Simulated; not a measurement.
**Structure search for Be3Cd2O3**

Method: DFT PBE, scalar-relativistic, plane waves, PAW. Settings: cutoff 420 eV, Γ-centred meshes spaced at most about 0.3 Å⁻¹, and about 0.25 Å⁻¹ or finer for metals (2π included), Gaussian smearing. No spin polarisation.

Energies over the elements count from the elements' standard structures at the same level (O₂ as a molecule), with no fitted energy shifts.

Temperature and zero-point effects are left out. The comparison covers the computed candidates alone. For metals, differences of a few meV/atom aren't resolved. Weakly bound directions are ill-defined at this level, which has no dispersion term (P3m1 at 14.2 Å³/atom, P-6m2, R3m, P3m1 at 16.5 Å³/atom, P-62m), and this can change margins and order among such cells.

Invented guesses were relaxed alike, and ends that match in structure were merged. ΔE counts from the first row. Coordination counts O atoms around Be and Cd (those within 1.25 times the shortest such distance or 1.15 times the sum of covalent radii; a plus sign parts nearer from farther groups; the shortest distance is added where it is long for a bond; a slash parts the counts of unlike sites).

| # | reached from | type and space group | atoms | Å³/atom | coordination | ΔE (meV/atom) | gap on mesh (eV) |
| --- | --- | --- | --- | --- | --- | --- | --- |
| 1 | a cell proposed by chemical analogy | P3m1 (No. 156) | 8 | 14.2 | Be 3, Cd 3+3 from 4.6 Å/3+3 from 4.7 Å | 0 | 0.00 |
| 2 | a cell proposed by chemical analogy | P-6m2 (No. 187) | 8 | 14.3 | Be 3, Cd 3+3 from 4.6 Å | 5 | 0.00 |
| 3 | a cell proposed by chemical analogy | R3m (No. 160) | 8 | 15.4 | Be 3, Cd 3+3 from 4.6 Å/3+3 from 4.7 Å | 7 | 0.00 |
| 4 | a cell proposed by chemical analogy | P3m1 (No. 156) | 8 | 16.5 | Be 3, Cd 6+6 from 4.7 Å | 26 | 0.00 |
| 5 | a cell proposed by chemical analogy | P-62m (No. 189) | 8 | 17.9 | Be 3, Cd 6+6 from 4.1 Å | 69 | 0.00 |

The first two are tied within the noise. The first: Space group P3m1 (No. 156), trigonal, a = 2.752 Å, c = 17.358 Å. Around Be on its first site lie 3 O at 1.59 Å; Be on its second site has 3 O at 1.59 Å; Be on its third site is surrounded by 3 O at 1.59 Å; Cd on its first site is surrounded by 6 Cd at 2.75 Å; O on its first site is surrounded by 3 Be at 1.59 Å; 3 more sites not described. Its energy over the elements is −1.89 eV/atom. It lies below the elements, which doesn't yet make it stable against other compounds or structures. An observed structure of this formula, if there is one, may be missing.

```cif
data_structure
_symmetry_space_group_name_H-M 'P 1'
_symmetry_Int_Tables_number 1
_cell_length_a 2.7515
_cell_length_b 2.7515
_cell_length_c 17.3575
_cell_angle_alpha 90.000
_cell_angle_beta 90.000
_cell_angle_gamma 120.000
_cell_volume 113.81
loop_
_atom_site_label
_atom_site_type_symbol
_atom_site_fract_x
_atom_site_fract_y
_atom_site_fract_z
_atom_site_occupancy
Be1 Be 0.00000 0.00000 0.34042 1
Be2 Be 0.33333 0.66667 0.18625 1
Be3 Be 0.00000 0.00000 0.03172 1
Cd1 Cd 0.00000 0.00000 0.59647 1
Cd2 Cd 0.66667 0.33333 0.78363 1
O1 O 0.00000 0.00000 0.18620 1
O2 O 0.33333 0.66667 0.03040 1
O3 O 0.33333 0.66667 0.34180 1
```

The second: Space group P-6m2 (No. 187), hexagonal, a = 2.750 Å, c = 17.473 Å. Be on a site of symmetry 3m is surrounded by 3 O at 1.59 Å; Be on a site of symmetry -6m2 is surrounded by 3 O at 1.59 Å; Cd is surrounded by 6 Cd at 2.75 Å and 1 Cd at 3.46 Å; O on a site of symmetry 3m has 3 Be at 1.59 Å; 1 more site not described. Counting O atoms around Be and Cd, the first has Be 3, Cd 3+3 from 4.6 Å/3+3 from 4.7 Å and the second has Be 3, Cd 3+3 from 4.6 Å. Cells relaxed within their symmetry can be saddle points.

```
Be Cd O
1.0
     2.75003    0.00000    0.00000
    -1.37501    2.38159    0.00000
     0.00000    0.00000   17.47323
Be Cd O
3 2 3
Cartesian
  0.0000 1.5877 14.7893
  0.0000 0.0000 0.0000
  0.0000 1.5877 2.6839
  1.3750 0.7939 10.4657
  1.3750 0.7939 7.0075
  0.0000 0.0000 14.7664
  0.0000 1.5877 0.0000
  0.0000 0.0000 2.7068
```
